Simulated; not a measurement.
Input and output of a single-point calculation on BaO (rocksalt) (a plane-wave code, HSE06). The cell was relaxed with r2SCAN and then strained (epitaxial +3.0 % in the plane normal to [111], free normal strain -2.67 %), with the atoms relaxed again with r2SCAN; k points keep the names of the unstrained zone.

Input (YAML):
```yaml
crystal:
  lattice:
    - [-0.1047383347, 2.7503626295, 2.7503626295]
    - [2.7503626295, -0.1047383347, 2.7503626295]
    - [2.7503626295, 2.7503626295, -0.1047383347]
  atoms:
    - { symbol: Ba, position: [0.0, 0.0, 0.0] }
    - { symbol: O, position: [0.5, 0.5, 0.5] }
kpoints:
  mp_grid: { grid: [6, 6, 6] }
  band_path:
    path:
      - [0.0, 0.0, 0.0]
      - [0.5, 0.0, 0.5]
      - [0.625, 0.25, 0.625]
      - [0.375, 0.375, 0.75]
      - [0.5, 0.5, 0.5]
      - [0.5, 0.25, 0.75]
    npoints: 1
hamiltonian:
  xc: hse06
scf:
  occupations: { method: fixed }
  n_extra_bands: 4
output:
  forces: true
  stress: true
  eigenvalues: true
```

Main lines of the log:
```
Functional definition: HSE06
  parameter a = 0.25
  parameter omega = 0.11/bohr
  exchange = pbe_x - a*pbe_x_sr(omega) + a*exact_x_sr(omega)
  correlation = pbe_c
Crystal: 2 atoms, lattice volume = 43.986 Å³
Basis set: ecut = 420 eV, 863 PW (Γ)
Bands: 12, of which v1, the nominal top of the filled ones, is band 8 counted from 1 (7 counted from 0)
Symmetry: 12 space group operations
Space group: R-3m (ITA 166)
k-points: 32 of 216
[warm-up without exact exchange]
SCF iter   1: HF=-6519.523597 eV  Δρ=1.04e-3  dr2=4.86e-4
SCF iter   2: HF=-6519.524572 eV  Δρ=1.18e-3  dr2=5.28e-4
SCF iter   3: HF=-6519.524522 eV  Δρ=2.92e-4  dr2=2.94e-5
SCF 1 stopped early in 3 iterations: F = -6519.524570 eV  dr2 = 2.94e-5
[exact exchange on]
Exchange kernel: α = 0.2500, screened, ω = 0.2079 Å⁻¹, Wigner–Seitz truncation, v(0) = 1046.5803 eV·Å³, q-mesh 6×6×6
SCF iter   1: HF=-6524.087544 eV  Δρ=8.12e-3  dr2=5.68e-2
preconditioner: auto → none  [insulator: Δε(μ)=3.601 eV  ℏωp=20.9 eV]
SCF iter   2: HF=-6524.079963 eV  Δρ=1.04e-2  dr2=3.71e-2
SCF iter   3: HF=-6524.072217 eV  Δρ=2.06e-3  dr2=2.31e-3
SCF iter   4: HF=-6524.077548 eV  Δρ=1.02e-3  dr2=8.51e-4
SCF iter   5: HF=-6524.077336 eV  Δρ=1.24e-4  dr2=1.19e-5
SCF iter   6: HF=-6524.077381 eV  Δρ=7.36e-5  dr2=1.67e-6
SCF 2 stopped early in 6 iterations: F = -6524.077380 eV  dr2 = 1.67e-6
hybrid outer 1: dexx = +6.295e-3 eV, tail = 1.34e-5 eV
SCF iter   1: HF=-6524.077318 eV  Δρ=7.83e-5  dr2=2.54e-6
SCF iter   2: HF=-6524.077317 eV  Δρ=1.18e-5  dr2=3.54e-8
SCF iter   3: HF=-6524.077317 eV  Δρ=5.10e-6  dr2=7.14e-9
SCF 3 converged in 3 iterations: F = -6524.077317 eV  dr2 = 7.14e-9
hybrid outer 2: dexx = +1.583e-7 eV, tail = 1.83e-8 eV, Δε = 1.77e-3 eV
Free energy (F): -6524.077317 eV
Fermi energy:    7.172499 eV
--- Stress (GPa, compression-positive) ---
       -2.810160       1.300447       1.300447
        1.300447      -2.810160       1.300447
        1.300447       1.300447      -2.810160
  P = ⅓ Tr σ = -2.8102 GPa (-28.102 kbar)
--- Band table (eV; the first three rows and the last of 32) ---
  k-point 0: bands = […, -3.6738, -3.6738, -3.5953, 6.7866, 6.7866, 6.8417, 11.9356, 13.0959, 13.0959, 13.8601]
  k-point 1: bands = […, -3.7251, -3.6854, -3.6365, 6.3142, 6.4814, 6.5804, 12.7932, 13.1806, 13.5309, 14.2475]
  k-point 2: bands = […, -3.8679, -3.7077, -3.6672, 5.5803, 5.9475, 6.1336, 13.1025, 14.6193, 15.1532, 15.4247]
  k-point 31: bands = […, -4.0966, -3.8264, -3.8264, 5.2188, 5.6226, 5.6226, 13.6061, 16.1142, 16.1142, 16.2746]
```

The rows of the band table are 0: (0, 0, 0) = Γ, 1: (0, 0, 1/6), 2: (0, 0, 1/3), 31: (-1/2, -1/2, -1/2) = L.

Levels at the listed points, from bands.tsv (eV from the Fermi energy, bands near the gap, counted from 0):
```tsv
# k_distance	band_3	band_4	band_5	band_6	band_7	band_8	band_9	band_10	band_11
# fermi_ev = 7.172499
# [0, 0, 0] at k_distance = 0.000000
# [0.5, 0, 0.5] at k_distance = 1.122109
# [0.625, 0.25, 0.625] at k_distance = 1.526382
# [0.375, 0.375, 0.75] at k_distance = 2.200203
# [0.5, 0.5, 0.5] at k_distance = 2.874023
# [0.5, 0.25, 0.75] at k_distance = 3.652083
# levels_relative_to = fermi_ev
0.000	-10.846	-10.768	-0.386	-0.386	-0.331	4.763	5.923	5.923	6.688
1.122	-11.455	-11.309	-0.179	-0.170	0.000	3.422	7.334	10.174	10.325
1.526	-11.298	-11.278	-0.908	-0.766	-0.136	4.936	7.760	8.423	9.821
2.200	-11.298	-11.278	-0.908	-0.766	-0.136	4.936	7.760	8.423	9.821
2.874	-10.999	-10.999	-1.954	-1.550	-1.550	6.434	8.942	8.942	9.102
3.652	-11.766	-10.911	-1.299	-0.216	-0.168	5.882	6.053	8.232	11.144
```
In order the rows are Γ, X, U, K, L, W.

HSE06 gives a direct gap of 3.42 eV at X. Edges are sought over the mesh and the listed points. The mean pressure at these positions is -2.8 GPa, compression counted positive. (The program warns that its thresholds are loose for a hybrid's stress.)

No spin polarisation and no zero-point or thermal motion.

Spin-orbit coupling is left out.

The meshes of the hybrids are coarse, so their gaps aren't converged to the digits shown.

Time and hardware: the HSE06 single point behind this (2 atoms in its input) took 4.1 min of wall time on 2 threads (processor not recorded). The program was a development build.
